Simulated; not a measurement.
Input

```yaml
crystal:
  lattice:
    - [5.2152827625, 0.0, 0.0]
    - [-2.6076413812, 4.5165673602, 0.0]
    - [0.0, 0.0, 3.2542388274]
  atoms:
    - { symbol: Sc, position: [0.0, 0.0, 0.0] }
    - { symbol: Sc, position: [0.3333333333, 0.6666666667, 0.5] }
    - { symbol: Sc, position: [0.6666666667, 0.3333333333, 0.5] }
hamiltonian:
  xc: rpbe
  pseudopotentials:
    kind: paw
    paw:
      Sc: "pseudopotentials/Sc.paw"
basis:
  ecutwfc: 420
  fft_grid_basis: typed
kpoints:
  mp_grid: { grid: [9, 9, 13], shift: [0, 0, 0] }
magnetization:
  spin_polarized: false
scf:
  occupations: { method: fermi_dirac, width: 0.1 }
```

and its output:

```
Engine: dft, x86_64-unknown-linux-gnu
Pseudopotentials: kind: paw
Pseudopotential: Sc, paw, valence charge 11, recommended cutoff 420 eV (normal) 
Functional definition: RPBE
  parameter kappa = 0.804
  parameter beta = 0.06672455060314922
  exchange = rpbe_x(kappa = kappa, mu = beta*pi^2/3)
  correlation = pbe_c(beta = beta)
Crystal: 3 atoms, lattice volume = 76.654 Å³
Basis set: ecut = 420 eV, 1517 PW (Γ)
Bands: 21, of which v1, the nominal top of the filled ones, is band 17 counted from 1 (16 counted from 0)
Symmetry: 24 space group operations
Space group: P6/mmm (ITA 191), of the structure as read, at distance tolerance 4.2e-5 Å
k-points: 84 of 1053
Non-local potential: Sc, projectors of the file, l = 0: 3, l = 1: 2, l = 2: 3, l = 3: 1
PAW form: soft (Blöchl's): semilocal exchange-correlation on the pseudo side does not see the compensation charge
PAW frozen core: Sc, regenerated for the run's functional, and the local potential with it (the file was generated under x = pbe(κ = 0.804, μ = 0.2195149727645171), c = pbe(β = 0.06672455060314922))
PAW one-centre angular grid: Sc, 590 points (default); XC on 64 Gauss nodes
Initial density: superposition of atomic densities (neutral atoms: chi_scale 0, normalization atom), corrected by the library's trained network
Initial wavefunctions: pseudopotential atomic-orbital guess
Functional: x = rpbe, c = pbe(β = 0.06672455060314922)
SCF iter   1: F=—  HF=-6420.391641 eV  |F-HF|=—  |Δ(HF+E_count)|=         —  Δρ=3.61e-3  dr2=1.39e-2  ethr=1.77e-3  ⟨swp⟩=3.9  Hψ=6440  notcnv=0
SCF iter   2: F=—  HF=-6420.392007 eV  |F-HF|=—  |Δ(HF+E_count)|=   3.66e-4  Δρ=2.34e-3  dr2=6.50e-3  ethr=4.20e-5  ⟨swp⟩=1.0  Hψ=2436  notcnv=0
SCF iter   3: F=—  HF=-6420.392413 eV  |F-HF|=—  |Δ(HF+E_count)|=   4.06e-4  Δρ=2.56e-4  dr2=4.71e-5  ethr=1.97e-5  ⟨swp⟩=2.0  Hψ=2093  notcnv=0
SCF iter   4: F=—  HF=-6420.392412 eV  |F-HF|=—  |Δ(HF+E_count)|=   1.34e-6  Δρ=6.57e-5  dr2=2.96e-6  ethr=1.43e-7  ⟨swp⟩=2.7  Hψ=3328  notcnv=0
SCF iter   5: F=—  HF=-6420.392412 eV  |F-HF|=—  |Δ(HF+E_count)|=   3.42e-8  Δρ=2.03e-5  dr2=7.66e-7  ethr=8.96e-9  ⟨swp⟩=2.2  Hψ=2490  notcnv=0
SCF iter   6: F=-6420.392412 eV  HF=-6420.392412 eV  |F-HF|=2.87e-9  |Δ(HF+E_count)|=   4.67e-8  Δρ=2.76e-6  dr2=2.51e-9  ethr=3.03e-10  ⟨swp⟩=1.0  Hψ=4182  notcnv=0
SCF 1 converged in 6 iterations: F = -6420.392412 eV  dr2 = 2.51e-9
SCF converged after 6 iterations
Free energy (F): -6420.392412 eV
Harris-Foulkes:  -6420.392412 eV  (|F-HF|=2.87e-9)
Internal energy: -6420.192618 eV  (E = F + TS)
E sigma→0 (E₀):  -6420.292515 eV
Entropy (-TS):   -0.199794 eV (-66.598 meV/atom)
Fermi energy:    8.929508 eV
--- Per-component energies (eV) ---
  E_band       = -521.233181
  E_kinetic    = 779.648473
  E_local      = -2579.089758  (includes V_loc(G=0)·N_el)
  E_nonlocal   = 246.356006
  E_hartree    = 881.954610
  E_xc         = -312.632551
  E_vxc        = -385.636916  (∫ρ·V_xc dr)
  E_paw        = -2878.337907  (= ΣΔE_a)
  E_vpaw       = -346.419393  (= ΣTr[D̂ρ^β])
  E_aug_tail   = 0.000030  (compensation charges beyond the density's cutoff)
  E_ewald      = -2557.935227
  E_core_change = -0.156293  (= ΣΔE_core)
  E_smearing   = -0.199794  (= −TS)
  E_closure    = -0.000000  (closes the sum)
  Σ components = -6420.392412   (vs F -6420.392412, Δ=0.00e0)
```

Run time: the run behind this (3 atoms in its input) took 3.8 s on 2 threads (processor not recorded). The program was a development build.
